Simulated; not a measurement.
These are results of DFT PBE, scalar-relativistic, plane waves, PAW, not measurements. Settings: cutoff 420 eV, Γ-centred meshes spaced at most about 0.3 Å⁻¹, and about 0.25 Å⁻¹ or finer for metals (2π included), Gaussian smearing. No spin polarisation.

These are static total energies at zero pressure.

Question: Which of these relaxed structures of Sc₂Si₂Se is the lowest in energy?
A. Space group R-3m (No. 166), trigonal, a = 3.930 Å, c = 21.072 Å. Sc is surrounded by 3 Si at 2.79 Å, 3 Se at 2.86 Å and 3 Si at 2.97 Å; around Si lie 3 Si at 2.29 Å, 3 Sc at 2.79 Å and 3 Sc at 2.97 Å; around Se lie 6 Sc at 2.86 Å.
B. Space group I4/mmm (No. 139), tetragonal, a = 3.543 Å, c = 14.843 Å. Sc has 4 Si at 2.77 Å, 4 Se at 2.96 Å, 1 Sc at 3.17 Å and 4 Sc at 3.54 Å; Si is surrounded by 4 Si at 2.51 Å and 4 Sc at 2.77 Å; Se has 8 Sc at 2.96 Å.
C. Space group P-6m2 (No. 187), hexagonal, a = 3.459 Å, c = 9.781 Å. Sc has 3 Se at 2.68 Å and 3 Si at 2.78 Å; around Si lie 1 Si at 2.34 Å and 3 Sc at 2.78 Å; around Se lie 6 Sc at 2.68 Å.
D. Space group I4/mmm (No. 139), tetragonal, a = 5.347 Å, c = 11.332 Å. Sc has 1 Se at 2.50 Å and 4 Si at 2.69 Å; Si is surrounded by 4 Sc at 2.69 Å; Se is surrounded by 2 Sc at 2.50 Å.

Answer: A. The next of these, B, lies 60 meV/atom higher. Counting Se or Si atoms around Sc (for each partner element, those within 1.25 times its shortest distance or 1.15 times the sum of covalent radii, where it is the nearest in units of that sum or under 1.3): A has Sc 9; B has Sc 8; C has Sc 6; D has Sc 5. A holds Si–Si nets (shortest 2.29 Å); B holds Si–Si nets (shortest 2.51 Å); C holds Si–Si pairs (shortest 2.34 Å) (bonds between like non-metal atoms; other contacts aren't counted). All come from invented guesses. The lowest form computed isn't among them: it has space group P-3m1 (No. 164), 19.2 Å³/atom and lies 70 meV/atom below the best shown.

Cells relaxed within their symmetry can be saddle points. Some types were kept out of the candidates beforehand, so the set may lack a known form.
